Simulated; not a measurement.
All numbers below come from DFT PBE, scalar-relativistic, plane waves, PAW. All cells share a 420 eV cutoff and Γ-centred k meshes spaced at most about 0.3 Å⁻¹ (about 0.25 or finer for metals, 2π included). Spin is collinear in cells that carry moments; the others ran without spin or lost their moments.

Each guess is relaxed in cell and atoms at zero pressure, on a coarse mesh first where it starts far from rest and then on a converged one. The steps can't lower the symmetry of the start, but it can rise. Energies are static (0 K, no zero-point motion).

Two unrelaxed guesses for TiAsSe3:

A. (collinear spin from parallel moments)

Space group Pm-3m (No. 221). a = 5.114 Å, b = 5.114 Å, c = 5.114 Å, α = 90.00°, β = 90.00°, γ = 90.00°
```tsv
atom	site	symmetry	x	y	z
Ti	1a	m-3m	0.0000	0.0000	0.0000
As	1b	m-3m	0.5000	0.5000	0.5000
Se	3c	4/mm.m	0.5000	0.5000	0.0000
```

B. (collinear spin from parallel moments)

Space group Pm-3m (No. 221). a = 5.054 Å, b = 5.054 Å, c = 5.054 Å, α = 90.00°, β = 90.00°, γ = 90.00°
```tsv
atom	site	symmetry	x	y	z
Ti	1b	m-3m	0.5000	0.5000	0.5000
As	1a	m-3m	0.0000	0.0000	0.0000
Se	3c	4/mm.m	0.5000	0.5000	0.0000
```

Problem. Where do they end, and which end is lower?

Solution. B ends lower, by 0.38 eV/atom. A: Pm-3m at 26.8 Å³/atom → Pm-3m (cubic perovskite type) at 24.8 Å³/atom; B: Pm-3m at 25.8 Å³/atom → Pm-3m (cubic perovskite type) at 23.7 Å³/atom. Counting As or Se atoms around Ti (for each partner element, those within 1.25 times its shortest distance or 1.15 times the sum of covalent radii, where it is the nearest in units of that sum or under 1.3; the shortest distance is added where it exceeds 1.18 times the sum of covalent radii), the end of A has Ti 12 from 3.5 Å and the end of B has Ti 6. End of A. Conventional cell: a = 4.984 Å. Ti is surrounded by 12 Se at 3.52 Å; around As lie 6 Se at 2.49 Å; around Se lie 2 As at 2.49 Å, 4 Ti at 3.52 Å and 8 Se at 3.52 Å. End of B. Conventional cell: a = 4.914 Å. Ti has 6 Se at 2.46 Å; As has 12 Se at 3.47 Å (long against covalent radii, as for large ions); Se is surrounded by 2 Ti at 2.46 Å, 4 As at 3.47 Å and 8 Se at 3.47 Å.

Ends held by symmetry can be saddle points. Neither end is the lowest form computed: that has space group R32 (No. 155) and lies 95 meV/atom below the better end. Another magnetic order may lie lower. Some types were kept out of the candidates beforehand, so the set may lack a known form.
